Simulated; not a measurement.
**Convergence notes, G0W0 on AlAs (wurtzite)**

AlAs built on the wurtzite prototype, relaxed with r2SCAN; one-shot G0W0 without spin-orbit coupling. All values are calculated for a non-magnetic cell, which may be hypothetical.

```
Al As
1.0
     4.00698    0.00000    0.00000
    -2.00349    3.47015    0.00000
     0.00000    0.00000    6.58414
Al As
2 2
Direct
  0.33333 0.66667 0.00026
  0.66667 0.33333 0.50026
  0.33333 0.66667 0.37474
  0.66667 0.33333 0.87474
```

Gaps are read over the mesh points alone. G0W0 values are finite-basis, finite-mesh values.
```tsv
start	potentials	frequency model	mesh	empty bands	screening cutoff (eV)	Kohn-Sham gap (eV)	G0W0 gap (eV)	rough cost
PBE	PAW	contour deformation	6×6×2	148	80	1.75	2.31	100 core-seconds
PBE	PAW	contour deformation	6×6×2	344	140	1.75	2.46	10 core-minutes
PBE	PAW	contour deformation	6×6×2	632	210	1.75	2.52	50 core-minutes
HSE06	PAW	contour deformation	6×6×2	344	140	2.41	2.76	14 core-minutes
LDA	PAW	contour deformation	6×6×2	344	140	1.65	2.38	10 core-minutes
r2SCAN	PAW	contour deformation	6×6×2	344	140	2.13	2.63	11 core-minutes
```

G0W0 moves the gap on the mesh from 1.75 eV (PBE) to 2.52 eV (Γ to M). Renormalisation factors Z lie between 0.73 and 0.79.

Raising bands and cutoff together moves the gap by +0.15 eV (80 to 140 eV), then +0.06 eV (140 to 210 eV); the last step is still large, so the basis limit isn't reached. Starting from HSE06 (2.41 eV against PBE's 1.75 eV) gives 2.76 eV, +0.30 eV from G0W0@PBE at the same screening cutoff. Starting from LDA (1.65 eV against PBE's 1.75 eV) gives 2.38 eV, -0.08 eV from G0W0@PBE at the same screening cutoff. Starting from r2SCAN (2.13 eV against PBE's 1.75 eV) gives 2.63 eV, +0.17 eV from G0W0@PBE at the same screening cutoff. r2SCAN runs take a wave cutoff of 500 eV.

Hardware for the timed runs behind this: 2 threads of Arm Neoverse V2. The hosts were shared with other jobs. The program was a development build.
